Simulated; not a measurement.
## Co₂Sb₃P single point

input.yaml

```yaml
crystal:
  lattice:
    - [5.795308, 0.028131, -0.05836]
    - [0.03153, 6.399969, 0.060575]
    - [-0.03199, 0.029625, 2.973124]
  atoms:
    - { symbol: Co, position: [0.003278, 0.962058, 0.951271] }
    - { symbol: Co, position: [0.539703, 0.506648, 0.535448] }
    - { symbol: Sb, position: [0.174538, 0.375266, 0.031231] }
    - { symbol: P, position: [0.817527, 0.60989, 0.066918] }
    - { symbol: Sb, position: [0.329396, 0.871643, 0.360085] }
    - { symbol: Sb, position: [0.648606, 0.142977, 0.501424] }
kpoints:
  mp_grid: { grid: [3, 3, 6], shift: [0.5, 0.5, 0.5] }
magnetization:
  spin_polarized: false
scf:
  occupations: { method: fermi_dirac }
  lower_state_search: "off"
  max_iter: 200
hamiltonian:
  pseudopotentials: { kind: paw }
  xc: r2scan
basis:
  ecutwfc: 500
  fft_grid_basis: typed
output:
  forces: true
  stress: true
  eigenvalues: true
  bader: true
  populations: true
  elf: true
  write_potential: true
  volumetric_format: npy
  dos:
    e_range: [-12, 8]
    de: 0.05
    projected: { site_lists: { Co: [Co], P: [P], Sb: [Sb] } }
checkpoint:
  read: saved_state
```

The saved state is an earlier solution for the same cell, perhaps on another mesh. 

Excerpt of what it printed:

```
SCF iter   1: F=-30518.2541 eV  Δρ=5.36e-3  dr2=9.39e-3  dr2_τ=3.98e-2
SCF iter   2: F=-30518.2070 eV  Δρ=8.76e-3  dr2=6.83e-2  dr2_τ=1.90e-3  recentre
SCF iter   3: F=-30518.2629 eV  Δρ=3.97e-3  dr2=5.03e-3  dr2_τ=2.88e-3
SCF iter   4: F=-30518.2654 eV  Δρ=2.70e-3  dr2=2.08e-3  dr2_τ=1.35e-3
SCF iter   5: F=-30518.2664 eV  Δρ=1.88e-3  dr2=9.70e-4  dr2_τ=6.77e-4
SCF iter   6: F=-30518.2671 eV  Δρ=4.21e-4  dr2=1.33e-4  dr2_τ=4.20e-6
SCF iter   7: F=-30518.2671 eV  Δρ=3.51e-4  dr2=1.02e-4  dr2_τ=2.72e-6
SCF iter   8: F=-30518.2671 eV  Δρ=1.74e-4  dr2=2.45e-5  dr2_τ=4.94e-7
SCF iter   9: F=-30518.2671 eV  Δρ=1.20e-4  dr2=1.34e-5  dr2_τ=1.83e-7
SCF iter  10: F=-30518.2671 eV  Δρ=6.24e-5  dr2=3.95e-6  dr2_τ=5.67e-8
SCF iter  11: F=-30518.2671 eV  Δρ=3.17e-5  dr2=1.06e-6  dr2_τ=1.67e-8
SCF iter  12: F=-30518.2671 eV  Δρ=6.64e-6  dr2=4.20e-8  dr2_τ=2.75e-10
Free energy (F): -30518.2671 eV
Harris-Foulkes:  -30518.2671 eV  (|F-HF|=3.51e-8)
Internal energy: -30518.1742 eV  (E = F + TS)
E sigma→0 (E₀):  -30518.2207 eV
Entropy (-TS):   -0.0929 eV (-15.485 meV/atom)
Fermi energy:    13.8013 eV
--- Forces (eV/Å), atoms counted from 1 ---
  atom   1  Co    -2.0672     0.8216    -0.2657
  atom   2  Co     0.0826     1.0766    -0.5284
  atom   3  Sb     0.0593    -0.6878    -0.1940
  atom   4  P     -0.7567     1.1690    -0.8467
  atom   5  Sb    -0.7345    -2.6618     1.5495
  atom   6  Sb     3.4165     0.2825     0.2852
--- Stress (GPa, compression-positive) ---
        0.4483      -1.2043       3.7620
       -1.2043       1.8268      -0.2353
        3.7620      -0.2353       7.9162
  P = ⅓ Tr σ = 3.3971 GPa (33.971 kbar)
--- Löwdin populations: 6 sites ---
  site symbol       q [e]
     0     Co     16.6654
     1     Co     16.6562
     2     Sb     14.9449
     3      P      5.2199
     4     Sb     14.9335
     5     Sb     14.9801
  spilling = 0.0071 (of n_electrons = 84.0000)
--- Bader charges: 6 sites ---
  site symbol  charge [e]  shift [e]
     0     Co      0.0393     0.0035
     1     Co      0.0692     0.0083
     2     Sb      0.1286     0.0002
     3      P     -0.3978     0.0074
     4     Sb      0.1191     0.0024
     5     Sb      0.0416     0.0022
```

Origin: a cell with a point defect, so it need not be a known compound. Caveats: no spin polarisation, so a magnetic state may lie lower; the k mesh is coarse if the cell is a metal; atoms or cell far from equilibrium.

Run time: the run behind this (6 atoms in its input) took 2 min of wall time on 2 threads (processor not recorded). The program was a development build.
